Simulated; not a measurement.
Level of theory: DFT PBE, scalar-relativistic, plane waves, PAW. All cells share a 420 eV cutoff and Γ-centred k meshes spaced at most about 0.3 Å⁻¹ (about 0.25 or finer for metals, 2π included). No spin polarisation.

These are static total energies at zero pressure.

Two forms of B2Pd3Pt were relaxed alike.

1.

```
CELL_PARAMETERS angstrom
4.73862 0.00000 0.00000
0.00000 3.18721 0.00000
-0.08744 0.00000 5.17776
ATOMIC_POSITIONS crystal
B 0.00290 0.00000 0.00348
B 0.49281 0.50000 0.49595
Pd 0.24364 0.50000 0.84249
Pd 0.75605 0.50000 0.15560
Pd 0.74781 0.00000 0.65891
Pt 0.25678 0.00000 0.34356
```

2.

```
CELL_PARAMETERS angstrom
3.82654 0.00000 0.00000
0.00000 3.82654 0.00000
0.00000 0.00000 5.33167
ATOMIC_POSITIONS crystal
B 0.00000 0.50000 0.79551
B 0.50000 0.00000 0.20449
Pd 0.50000 0.50000 0.00000
Pd 0.00000 0.50000 0.41840
Pd 0.50000 0.00000 0.58160
Pt 0.00000 0.00000 0.00000
```

Question: Which would you expect to be lower, and how large is the difference?

Answer: Cell 1 is lower, by 133 meV/atom. Cell 1 has space group Pm (No. 6), 13.0 Å³/atom and no gap on its mesh; cell 2 has space group P-4m2 (No. 115), 13.0 Å³/atom and no gap. Counting B atoms around Pd and Pt (those within 1.25 times the shortest such distance or 1.15 times the sum of covalent radii, 1.27 where that leaves under three; a slash parts the counts of unlike sites), cell 1 has Pd 3, Pt 3 and cell 2 has Pd 1/4, Pt 4. Both come from invented guesses.

These runs have no spin–orbit coupling, which can matter for Pt. Cells relaxed within their symmetry can be saddle points.
